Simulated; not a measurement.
# Energy ranking of SnF5 structures

The calculation used DFT PBE, scalar-relativistic, plane waves, PAW. All cells share a 420 eV cutoff and Γ-centred k meshes spaced at most about 0.3 Å⁻¹ (about 0.25 or finer for metals, 2π included). No spin polarisation.

Energies over the elements count from the elements' standard structures at the same level (F₂ as a molecule), with no fitted energy shifts. The references include grey tin.

These are static total energies at zero pressure. Only the structures computed here compete, so a lower one can exist. Weakly bound directions are ill-defined at this level, which has no dispersion term (P4/mmm, P-62m, P6/mmm at 10.5 Å³/atom, P6/mmm at 13.2 Å³/atom), and this can change margins and order among such cells. In P4/mmm, P-62m, R-3m, P6/mmm at 10.5 Å³/atom, P6/mmm at 13.2 Å³/atom an odd number of electrons in the primitive cell allows no gap without spin; a larger cell or a magnetic state could open one. A magnetic state wasn't ruled out in cells without spin, among them P4/mmm, P-62m, R-3m, P6/mmm at 10.5 Å³/atom, P6/mmm at 13.2 Å³/atom.

Invented guesses were relaxed alike, and ends that match in structure were merged. ΔE counts from the first row. Coordination counts F atoms around Sn (those within 1.25 times the shortest such distance or 1.15 times the sum of covalent radii; a plus sign parts nearer from farther groups; the shortest distance is added where it is long for a bond). The ends were matched against large subsets of the Crystallography Open Database and the Materials Project, so a missing match doesn't prove that a structure is unreported.

```
#                           reached from  type and space group  atoms  Å³/atom     coordination  ΔE (meV/atom)  gap on mesh (eV)  in databases
1                            random cell      P4/mmm (No. 123)      6     21.4           Sn 2+4              0              0.00      no match
2                     CaMg5 type (P-62m)       P-62m (No. 189)      6     10.9             Sn 6            366              0.00      no match
3  MgCu5 type (R32), changed on relaxing        R-3m (No. 166)      6     10.1           Sn 6+6            467              0.00      no match
4                            random cell      P6/mmm (No. 191)      6     10.5          Sn 2+12            588              0.00      no match
5                    EuAu5 type (P6/mmm)      P6/mmm (No. 191)      6     13.2  Sn 6 from 2.4 Å            812              0.00      no match
```

The lowest: Space group P4/mmm (No. 123), tetragonal, a = 4.337 Å, c = 6.833 Å. Sn is surrounded by 2 F at 1.88 Å and 4 F at 2.17 Å; around F on a site of symmetry 4/mmm lie 4 F at 2.17 Å (long contacts); around F on a site of symmetry mmm lie 2 F at 2.17 Å and 2 Sn at 2.17 Å; F on a site of symmetry 4mm is surrounded by 1 Sn at 1.88 Å. Its energy over the elements is −1.67 eV/atom. A negative formation energy is needed for stability but isn't enough: competing phases decide. An observed structure of this formula, if there is one, may be missing.

```
CELL_PARAMETERS angstrom
4.33682 0.00000 0.00000
0.00000 4.33682 0.00000
0.00000 0.00000 6.83289
ATOMIC_POSITIONS crystal
Sn 0.50000 0.50000 0.00000
F 0.00000 0.00000 0.00000
F 0.00000 0.50000 0.00000
F 0.50000 0.00000 0.00000
F 0.50000 0.50000 0.72478
F 0.50000 0.50000 0.27522
```

The second: Space group P-62m (No. 189), hexagonal, a = 4.741 Å, c = 3.369 Å. Sn is surrounded by 6 F at 2.16 Å and 6 F at 2.74 Å; around F on a site of symmetry m2m lie 2 Sn at 2.16 Å and 6 F at 2.33–2.40 Å; around F on a site of symmetry -6 lie 6 F at 2.40 Å, 3 Sn at 2.74 Å and 3 F at 2.74 Å. Counting F atoms around Sn, the first has Sn 2+4 and the second has Sn 6. Cells relaxed within their symmetry can be saddle points. Some candidate types were left out of the draw beforehand, so a known form may be missing.
